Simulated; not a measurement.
Computed with DFT PBE, scalar-relativistic, plane waves, PAW. All cells share a 420 eV cutoff and Γ-centred k meshes spaced about 0.3 Å⁻¹ or finer (0.25 for metals, 2π included). No spin polarisation.

These are static total energies at zero pressure.

Two forms of K3Ba2Ir2 were relaxed alike.

A.

```
K Ba Ir
1.0
    -1.89322    1.89322   21.19918
     1.89322   -1.89322   21.19918
     1.89322    1.89322  -21.19918
K Ba Ir
3 2 2
Direct
  0.00000 0.00000 0.00000
  0.40507 0.40507 0.00000
  0.59493 0.59493 0.00000
  0.19086 0.19086 0.00000
  0.80914 0.80914 0.00000
  0.25629 0.25629 0.00000
  0.74371 0.74371 0.00000
```

B.

```
K Ba Ir
1.0
     2.59306    1.49711   13.97558
    -2.59306    1.49711   13.97558
     0.00000   -2.99421   13.97558
K Ba Ir
3 2 2
Direct
  0.00000 0.00000 0.00000
  0.25136 0.25136 0.25136
  0.74864 0.74864 0.74864
  0.14058 0.14058 0.14058
  0.85942 0.85942 0.85942
  0.47006 0.47006 0.47006
  0.52994 0.52994 0.52994
```

Question: Which form is favoured at zero pressure, and by what margin per atom?

Answer: They are level within the accuracy (2 meV/atom apart, with A the lower in these runs). A has space group I4/mmm (No. 139), 43.4 Å³/atom and no gap on its mesh; B has space group R-3m (No. 166), 46.5 Å³/atom and no gap. Counting all near atoms (those within 1.25 times the shortest distance at each site; a plus sign parts nearer from farther groups; a slash parts the counts of unlike sites), A has K 4, Ba 1, Ir 5 and B has K 6+4/6+6, Ba 3+3, Ir 1+3. Even the lower one lies +0.18 eV/atom against the reference forms of the elements (uncorrected), so neither is stable at this level. In A, around K on a site of symmetry 4/mmm lie 4 K at 3.79 Å; Ba is surrounded by 1 Ir at 2.77 Å, 4 Ir at 3.49 Å and 4 Ba at 3.79 Å; around Ir lie 4 Ir at 2.73 Å, 1 Ba at 2.77 Å and 4 Ba at 3.49 Å; 1 more site not described. In B, K on a site of symmetry -3m has 6 K at 4.56 Å and 6 K at 5.19 Å; around Ba lie 3 Ir at 3.00 Å, 3 Ba at 3.71 Å, 3 Ir at 3.81 Å and 3 K at 3.87 Å; Ir has 1 Ir at 2.51 Å, 3 Ba at 3.00 Å, 3 K at 3.77 Å and 3 Ba at 3.81 Å; 1 more site not described. Both come from trial cells of a structure search, whose lowest cell (P-3m1, 50.4 Å³/atom) lies 0.32 eV/atom below the lower of the two.

The k mesh leaves some 4 meV/atom of noise in the energy of each metallic cell. Spin–orbit coupling, which can matter for Ir, is left out. Trial moments fell under 0.15 μB along the way in I4/mmm and R-3m; another start might hold them. Cells relaxed within their symmetry can be saddle points. Some candidate types were left out of the draw beforehand, so a known form may be missing.

Wall times with 7 atoms in the input, where recorded: PBE single point (2 runs), 2.1 to 2.4 min each; PBE cell relaxation (3 runs), 3.1 to 11 min each. They ran on one thread of Arm Neoverse V2. Launch command: `dft run input.yaml --threads 1 --pin off --max-ram 2560MiB --backend cpu --events-out ev --progress --plain --runs-dir out`. This isn't a like-for-like benchmark. The hosts were shared with other jobs. The program was a development build.
